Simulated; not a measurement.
**One input, then a changed one: InP (rocksalt type)**

First run: DFT, r2SCAN, all-electron LAPW, scalar-relativistic.

Command: `dft run input.yaml --threads 1 --pin off --max-ram 2048MiB --backend cpu --events-out ev --progress --plain --runs-dir out` It took 23 s on 1 thread of Arm Neoverse V1, on a shared host, peak memory 0.47 GiB.

```yaml
crystal:
  lattice:
    - [0.0, 2.6916646147, 2.6916646147]
    - [2.6916646147, 0.0, 2.6916646147]
    - [2.6916646147, 2.6916646147, 0.0]
  atoms:
    - { symbol: In, position: [0.0, 0.0, 0.0] }
    - { symbol: P, position: [0.5, 0.5, 0.5] }
kpoints:
  mp_grid: { grid: [14, 14, 14] }
scf:
  occupations: { method: fermi_dirac, width: 0.05 }
hamiltonian:
  xc: r2scan
  pseudopotentials: { kind: all_electron, lapw: { basis_error: 0.001 } }
output:
  forces: true
  stress: true
  eigenvalues: true
  populations: true
```

The cell comes from a relaxation on PAW files under the same functional, begun from a prototype that needn't be the stable phase.

This run: volume at 0.94 of the series' base cell.

It converges in 9 SCF iterations at a pressure of 6.06 GPa.

The input is then changed:

```diff
   occupations: { method: fermi_dirac, width: 0.05 }
+  lower_state_search: full
 hamiltonian:
   populations: true
+accuracy: high
```

Predict the outcome of the changed run.

It converges in 9 SCF iterations at a pressure of 6.06 GPa, free energy 0.0 meV/atom against the first run's.
